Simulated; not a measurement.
Relaxed sheet of LuIO:

```yaml
crystal:
  lattice:
    - [3.84844, 0.00000, 0.00000]
    - [0.00000, 3.84844, 0.00000]
    - [0.00000, 0.00000, 35.90450]
  periodic: [true, true, false]
  atoms:
    - { symbol: Lu, position: [0.00000, 0.50000, 0.50345] }
    - { symbol: Lu, position: [0.50000, 0.00000, 0.44351] }
    - { symbol: O, position: [0.00000, 0.00000, 0.47348] }
    - { symbol: O, position: [0.50000, 0.50000, 0.47348] }
    - { symbol: I, position: [0.50000, 0.00000, 0.55628] }
    - { symbol: I, position: [0.00000, 0.50000, 0.39068] }
```

Level of theory: DFT PBE+D3(BJ), scalar-relativistic, plane waves, PAW. Settings: cutoff 420 eV, Γ-centred mesh 6×6×1 on the computed 6-atom cell, Gaussian smearing of 0.02 eV; no spin polarisation. No periodic images along c.

Atoms relax at each strain; gaps are the least on the k mesh and, where one was run, the band path; stress is positive in compression. Unstrained, the thickness is 5.946 Å; its gap was read on the k mesh alone and doesn't compare with the rows, so it is left out.

Under strain along x (y held):

| strain (%) | ΔE (meV/cell) | σxx (N/m) | σyy (N/m) | gap | thickness (Å) |
| --- | --- | --- | --- | --- | --- |
| -2 | ? | ? | ? | ? | ? |
| +2 | 22.1 | -2.36 | -0.46 | 3.25 eV | 5.903 |
| +5 | 130.9 | -5.38 | -1.00 | 3.14 eV | 5.841 |

(1) Fill in the missing row.

Spin-orbit coupling is left out, which matters for the bands of heavy elements. The sheet is a generated trial structure of the MOX type, which may not exist.

Answers

(1) ΔE (meV/cell): 24.1, σxx (N/m): 2.64, σyy (N/m): 0.56, gap: 3.17 eV, thickness (Å): 5.989.

The stresses at ±2 % give C11 = 125 N/m along the strain and C12 = 26 N/m across it. The energy's curvature, (ΔE₊ + ΔE₋)/(ε²·A) with A = 14.81 Å², gives 125 N/m for C11.

Wall-clock times with 6 atoms in the input, where recorded: PBE+D3(BJ) cell relaxation, 21 s; PBE+D3(BJ) relaxation (3 runs), 61 to 67 s each. They ran on 4 threads of Arm Neoverse V1. Launch command: `dft run input.yaml --threads 4 --pin off --max-ram 10240MiB --backend cpu --events-out ev --progress --plain --runs-dir out`. The times give a sense of scale, and aren't a controlled comparison. The hosts were shared, and the program was a development build.
